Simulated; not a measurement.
# Polymorphs of Mg3S2

Theory: DFT PBE, scalar-relativistic, plane waves, PAW. All cells share a 420 eV cutoff and Γ-centred k meshes spaced at most about 0.3 Å⁻¹ (about 0.25 or finer for metals, 2π included). No spin polarisation.

The zero of energy is the elements' standard structures at the same level; no fitted shifts are applied.

Temperature and zero-point effects are left out. Only the structures computed here compete, so a lower one can exist. Weakly bound directions are ill-defined at this level, which has no dispersion term (P-3m1), and this can change margins and order among such cells. Kohn–Sham gaps at this level usually fall short of measured ones. The reference form of S is held partly by dispersion forces, which this level lacks.

Invented guesses were relaxed alike, and ends that match in structure were merged. ΔE counts from the first row. Coordination counts S atoms around Mg (those within 1.25 times the shortest such distance or 1.15 times the sum of covalent radii, 1.27 where that leaves under three; a plus sign parts nearer from farther groups; the shortest distance is added where it exceeds 1.18 times the sum of covalent radii; a slash parts the counts of unlike sites). The ends were matched against large subsets of the Crystallography Open Database and the Materials Project, so a missing match doesn't prove that a structure is unreported.

```
#                          reached from              type and space group  atoms  Å³/atom       coordination  ΔE (meV/atom)  gap on mesh (eV)  in databases
1          anti-tetradymite type (R-3m)  anti-tetradymite, R-3m (No. 166)      5     19.9             Mg 3/6              0              0.14      no match
2                 Ti3C2 type (P6_3/mmc)                P6_3/mmc (No. 194)     10     21.0             Mg 3/6             47              0.35      no match
3                  Nb3Au2 type (I4/mmm)                  I4/mmm (No. 139)      5     20.0             Mg 2/5            117              0.43      no match
4                  Y3H2 type (P6_3/mmc)                P6_3/mmc (No. 194)     10     23.7           Mg 2/3+1            179              0.38      no match
5                  Er3Ru2 type (P6_3/m)                  P6_3/m (No. 176)     10     22.2               Mg 3            201              1.24      no match
6  anti-A-type sesquioxide type (P-3m1)                   P-3m1 (No. 164)      5     29.0  Mg 4/6 from 4.1 Å            220              0.04      no match
```

The lowest: Space group R-3m (No. 166), trigonal, a = 3.661 Å, c = 25.730 Å. Around Mg on a site of symmetry -3m lie 6 S at 2.60 Å; around Mg on a site of symmetry 3m lie 3 S at 2.60 Å; around S lie 6 Mg at 2.60 Å. Its energy over the elements is −1.064 eV/atom. It lies below the elements, which doesn't yet make it stable against other compounds or structures. An observed structure of this formula, if there is one, may be missing.

```cif
data_structure
_symmetry_space_group_name_H-M 'P 1'
_symmetry_Int_Tables_number 1
_cell_length_a 8.8332
_cell_length_b 8.8332
_cell_length_c 8.8332
_cell_angle_alpha 23.920
_cell_angle_beta 23.920
_cell_angle_gamma 23.920
_cell_volume 99.55
loop_
_atom_site_label
_atom_site_type_symbol
_atom_site_fract_x
_atom_site_fract_y
_atom_site_fract_z
_atom_site_occupancy
Mg1 Mg 0.00000 0.00000 0.00000 1
Mg2 Mg 0.21537 0.21537 0.21537 1
Mg3 Mg 0.78463 0.78463 0.78463 1
S1 S 0.39249 0.39249 0.39249 1
S2 S 0.60751 0.60751 0.60751 1
```

The second: Space group P6_3/mmc (No. 194), hexagonal, a = 3.695 Å, c = 17.736 Å. Around Mg on a site of symmetry 3m lie 3 S at 2.61 Å and 1 Mg at 2.84 Å; around Mg on a site of symmetry -3m lie 6 S at 2.62 Å; S is surrounded by 6 Mg at 2.61–2.62 Å. Counting S atoms around Mg, the first and the second both have Mg 3/6. Cells relaxed within their symmetry can be saddle points. Some candidate types were left out of the draw beforehand, so a known form may be missing.
